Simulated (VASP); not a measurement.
Crystal: GaAs.

```
CELL_PARAMETERS angstrom
5.45633 0.00000 0.00000
0.00000 2.45426 2.07716
0.00000 -2.45426 2.07716
ATOMIC_POSITIONS crystal
Ga 0.00000 0.13801 0.13801
As 0.00000 0.69430 0.69430
```

The cell was built by a generator and needn't be a form met in nature.

| Property | Result |
| --- | --- |
| Program | VASP 6.6.1 |
| Task | relaxation of cell and atoms |
| Functional | PBE |
| Dispersion | TS |
| Potentials or basis | VASP PAW PBE potentials, release 64 (Ga_d, As) |
| Cutoff | 600 eV |
| k mesh | 5 × 8 × 8 |
| Occupations | fermi-dirac, width 0.05 eV |
| Spin | no spin polarisation |

At the start: pressure 37.4 GPa; volume 27.82 Å³/atom.

Problem. Where does the relaxation end?

Solution. Over 37 steps the energy falls by 1993.6 meV/atom and the volume is 30.68 Å³/atom (+10.3 %); space group Amm2 (No. 38, to 0.05 Å).

Step by step:
| step | energy change (eV) | largest force (eV/Å) | pressure (GPa) | volume (Å³) |
| --- | --- | --- | --- | --- |
| 1 | 0.0000 | 12.6044 | 37.38 | 55.63 |
| 2 | -0.5037 | 8.4745 | 2.77 | 114.65 |
| 3 | -0.8439 | 7.8187 | 2.53 | 110.77 |
| 4 | -1.0806 | 7.3587 | 2.36 | 107.80 |
| 5 | -1.8596 | 6.1081 | 2.49 | 93.74 |
| 6 | -1.2693 | 0.2400 | -11.10 | 113.67 |
| 7 | -2.7159 | 0.1925 | -6.17 | 102.78 |
| 8 | -2.7638 | 0.0806 | -5.56 | 101.44 |
| 9 | -2.7777 | 0.5006 | -4.80 | 99.93 |
| 10 | -3.5942 | 0.0847 | -3.74 | 84.48 |
| 11 | -3.7984 | 0.9596 | -0.26 | 76.71 |
| 12 | -3.8669 | 0.4150 | 0.51 | 74.84 |
| 13 | -3.8840 | 0.1484 | 1.10 | 73.26 |
| 14 | -3.8950 | 0.1033 | -1.32 | 74.72 |
| 15 | -3.9043 | 0.1087 | -0.29 | 74.16 |
| 16 | -3.9116 | 0.0504 | -0.49 | 73.54 |
| 17 | -3.9278 | 0.1151 | -1.16 | 71.64 |
| 18 | -3.9298 | 0.4135 | -2.51 | 67.67 |
| 19 | -3.9338 | 0.2282 | -1.67 | 70.21 |
| 20 | -3.9363 | 0.2326 | -1.63 | 69.85 |
| 21 | -3.9433 | 0.2447 | -1.46 | 68.77 |
| 22 | -3.9548 | 0.2669 | -1.06 | 66.62 |
| 23 | -3.9630 | 0.2982 | -0.06 | 62.38 |
| 24 | -3.9633 | 0.2917 | -0.37 | 63.62 |
| 25 | -3.9682 | 0.2740 | -0.30 | 63.25 |
| 26 | -3.9792 | 0.2191 | 0.12 | 62.14 |
| 27 | -3.9815 | 0.1046 | 1.13 | 59.92 |
| 28 | -3.9839 | 0.1503 | 0.75 | 60.81 |
| 29 | -3.9870 | 0.0306 | 0.06 | 61.14 |
| 30 | -3.9870 | 0.0283 | 0.02 | 61.15 |
| 31 | -3.9871 | 0.0048 | 0.05 | 61.17 |
| 32 | -3.9871 | 0.0089 | 0.04 | 61.18 |
| 33 | -3.9871 | 0.0061 | 0.07 | 61.22 |
| 34 | -3.9871 | 0.0020 | 0.01 | 61.36 |
| 35 | -3.9871 | 0.0007 | 0.04 | 61.30 |
| 36 | -3.9871 | 0.0035 | -0.03 | 61.37 |
| 37 | -3.9871 | 0.0030 | 0.00 | 61.37 |

Final structure:
```
Ga As
1.0
     4.27024    0.00000    0.00000
     0.00000    2.05864    3.49029
     0.00000   -2.05864    3.49029
Ga As
1 1
Direct
  0.00000 0.24828 0.24828
  0.00000 0.58403 0.58403
```

Caveat: atom-pairwise D2, TS and ULG terms overbind metals.

Time and hardware: the VASP run behind this (2 atoms in its input) took 7.1 min of wall time on one MPI rank of Intel Xeon 6975P-C (Granite Rapids). Launch command: `mpirun -np 1 vasp_std > vasp.out`. The host was shared with other jobs, which can slow a run.
